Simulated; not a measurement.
# PaO in the rocksalt structure

Method: PBE+U (U_eff = 3 eV on Pa 5f), scalar-relativistic; collinear spin; PAW, 420 eV, Γ-centred 7×7×7 mesh, 0.05 eV Gaussian smearing; PAW files: the program's generated set soft_2.

```yaml
crystal:
  lattice:
    - [0.00000, 2.51802, 2.51802]
    - [2.51802, 0.00000, 2.51802]
    - [5.03603, 5.03603, 0.00000]
  atoms:
    - { symbol: Pa, position: [0.50000, 0.50000, 0.25000] }
    - { symbol: O, position: [0.00000, 0.00000, 0.00000] }
    - { symbol: Pa, position: [0.50000, 0.50000, 0.75000] }
    - { symbol: O, position: [0.00000, 0.00000, 0.50000] }
```

The compound is reported in the structure type of the start.

Starting moments: Pa 1.0 μB on each such atom, all parallel.

The run ends ferromagnetic, with site spin moments Pa 0.84 μB.

The cell above (space group Fm-3m at a tolerance of 0.05 Å) comes from a relaxation within its symmetry on a finer mesh. All atoms were then moved at random (spread 0.05 Å) and the cell was relaxed without symmetry at fixed volume.

The electronic state has lower symmetry than the lattice and leaves a non-hydrostatic stress of up to 5.3 GPa in this cell.

Question: What does it relax into?

Answer: It doesn't stay. The energy falls by 9.2 meV/atom and the symmetry goes from Fm-3m to C2/m (No. 12, tolerance 0.05 Å). It stays metallic.

The relaxed cell:

```
CELL_PARAMETERS angstrom
0.00186 2.53644 2.45532
2.53577 0.00246 2.45472
5.11353 5.11368 -0.03709
ATOMIC_POSITIONS crystal
Pa 0.51200 0.48817 0.25195
O 0.01168 0.98790 0.00248
Pa 0.51176 0.48836 0.75193
O 0.01185 0.98778 0.50240
```

Conventional cell at that tolerance: a = 6.08 Å, b = 3.58 Å, c = 3.62 Å, α = 90.00°, β = 125.88°, γ = 90.00°.

(step (a selection, trial steps included), E − E(end) (meV/atom)): (1, 36.3), (2, 91.5), (3, 3.0), (4, 0.2), (5, 0.0)

Open d and f shells can converge to several self-consistent states; this is the one that the run reached. Scalar-relativistic only: spin–orbit splittings of the heavy atoms' levels are missing. The order of the orbitals lowers the symmetry, along an axis that is one of several equivalent ones. Site moments are of spin, integrated over atomic spheres. Outside insulating oxides and halides a U of this size tends to overlocalise the f electrons and swell the cell by several per cent or more; the magnetism that it makes in a metal isn't a prediction either. No antiparallel order was tried. The k-mesh is coarse, so small energy differences aren't converged.

One of the runs behind this, the PBE+U fixed-volume relaxation (4 atoms in its input), took 5.5 min on 2 threads (processor not recorded). The command was `dft run input.yaml --threads 2 --pin off --max-ram 2662MiB --backend cpu --events-out ev --progress --plain --runs-dir out`. The program was a development build.
